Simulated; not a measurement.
A free-standing 2H monolayer of WTe₂ was put through the program (plane waves). The cell was relaxed with r2SCAN and then strained (in-plane biaxial -2.0 %), with the atoms relaxed again with r2SCAN; k points keep the names of the unstrained zone.

The cell:
```
CELL_PARAMETERS angstrom
3.48917 0.00000 0.00000
-1.74458 3.02171 0.00000
0.00000 0.00000 31.69871
ATOMIC_POSITIONS crystal
W 0.33333 0.66667 0.28392
Te 0.66667 0.33333 0.34135
Te 0.66667 0.33333 0.22650
```
Two periodic directions, a and b.

Abridged output:
```
scf.n_extra_bands = 4 over 23 filled bands (N_el = 46.0): the run solves 27 bands
Functional definition: PBE
Crystal: 3 atoms, lattice volume = 334.207 Å³
Basis set: ecut = 420 eV, 6519 PW (Γ)
Symmetry: 12 space group operations
Space group: P-6m2 (ITA 187)
k-points: 19 of 144 (time reversal used)
preconditioner: auto → Resta (q_TF=auto, 1.960 Å⁻¹)  ε∞=2.4  [insulator: Δε(μ)=1.263 eV  σ=0.020 eV  ℏωp=8.6 eV]
SCF 1 converged in 7 iterations: F = -24344.899176 eV  dr2 = 4.79e-8
Free energy (F): -24344.899176 eV
Fermi energy:    -4.022310 eV
--- Forces (eV/Å), atoms counted from 1 ---
  atom   1  W       0.00000      0.00000      0.00000
  atom   2  Te      0.00000      0.00000      0.31622
  atom   3  Te      0.00000      0.00000    -0.31622
--- 2D stress c σ (N/m, compression-positive) ---
        2.876319       0.000000       0.000000
        0.000000       2.876319       0.000000
        0.000000       0.000000       0.000000
  P = ½ c Tr σ = 2.8763 N/m
--- Band table (eV; the first three rows and the last of 19) ---
  k-point 0: bands = […, -6.8068, -6.4055, -6.4055, -5.4664, -5.4664, -5.3139, -1.3805, -1.3805, -1.1042, -1.1042]
  k-point 1: bands = […, -6.9349, -6.6796, -6.3161, -5.6195, -5.4852, -5.3118, -1.7609 (-1.7609°), -1.7475 (-1.7475°), -1.3211, -1.2637]
  k-point 2: bands = […, -7.3911, -7.2839, -6.0655, -5.9876, -5.7060, -5.3763, -2.6223, -2.2119, -1.8045, -1.0124]
  k-point 18: bands = […, -9.5432, -8.8484, -7.9766, -7.8617, -6.6199, -4.6447, -3.3986, -2.6352, -1.6559, -0.4327]
```

Levels at the listed points, from bands.tsv (eV from the Fermi energy, bands near the gap, counted from 0):
```tsv
# k_distance	band_18	band_19	band_20	band_21	band_22	band_23	band_24	band_25	band_26
# fermi_ev = -4.022310
# [0, 0, 0] at k_distance = 0.000000
# [0.5, 0, 0] at k_distance = 1.039675
# [0.3333333333, 0.3333333333, 0] at k_distance = 1.639931
# levels_relative_to = fermi_ev
0.000	-2.383	-2.383	-1.444	-1.444	-1.292	2.642	2.642	2.918	2.918
1.040	-4.302	-3.072	-2.549	-1.656	-1.021	1.282	1.529	2.411	2.863
1.640	-4.826	-3.954	-3.839	-2.598	-0.622	0.624	1.387	2.366	3.590
```
In order the rows are Γ, M, K.

Q: What input produced it? Give the YAML.

A:
```yaml
crystal:
  # lattice and atoms as above
  periodic: [true, true, false]
kpoints:
  mp_grid: { grid: [12, 12, 1] }
  band_path:
    path: [[0.0, 0.0, 0.0], [0.5, 0.0, 0.0], [0.3333333333, 0.3333333333, 0.0]]
    npoints: 1
hamiltonian:
  xc: pbe
scf:
  occupations: { method: fermi_dirac, width: 0.02 }
  n_extra_bands: 4
output:
  forces: true
  stress: true
  eigenvalues: true
```
A single point prints forces and stress when the output block asks for them. A stress in N/m and a mesh with one point along c mark a sheet. Not every key shows in the log; this is the file that was used.

Run as `dft run input.yaml --threads 2 --pin off --max-ram 20275MiB --backend cpu --events-out ev --progress --plain --runs-dir out`. Wall time 7.5 s on 2 threads of AMD EPYC 7R13 Processor (Zen 3) (shared host), load about 2.8 per core; peak host memory 0.77 GiB.

Calculated for a static, non-magnetic cell.

Spin-orbit coupling is left out, which matters wherever the heavy atoms make up the band edges.
